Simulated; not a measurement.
## Property card for BeAu

All numbers below come from an electronic-structure code, DFT PBE, scalar-relativistic, plane waves, PAW.

Settings: cutoff 420 eV, Γ-centred mesh 18×18×18 on the computed 2-atom cell, Gaussian smearing of 0.10 eV; no spin polarisation.

The structure is relaxed at this level of theory with its symmetry kept, and needn't be the ground state of this composition.

```yaml
crystal:
  lattice:
    - [3.34705, 0.00000, 0.00000]
    - [-1.67352, 2.89863, 0.00000]
    - [0.00000, 0.00000, 2.92358]
  atoms:
    - { symbol: Be, position: [0.66667, 0.33333, 0.00000] }
    - { symbol: Au, position: [0.00000, 0.00000, 0.50000] }
```

Formation energy from the elements' standard states (uncorrected)?

-0.047 eV/atom.

Kohn–Sham band gap?

none (metal).

Density of states at the Fermi level?

0.6 states/eV per cell.

Bader charge by site (e)?

Be (1 in the cell) 1.49, Au (1 in the cell) -1.49.

Spin-orbit coupling is left out, which matters for the bands of heavy elements.

The cell was found from a structure generator's guess, not taken from experiment.

Wall time of the runs with 2 atoms in the input, where recorded: PBE single point, 41 s; PBE cell relaxation, 78 s. They ran on one thread of Arm Neoverse V2. This isn't a like-for-like benchmark. The hosts were shared, and the program was a development build.
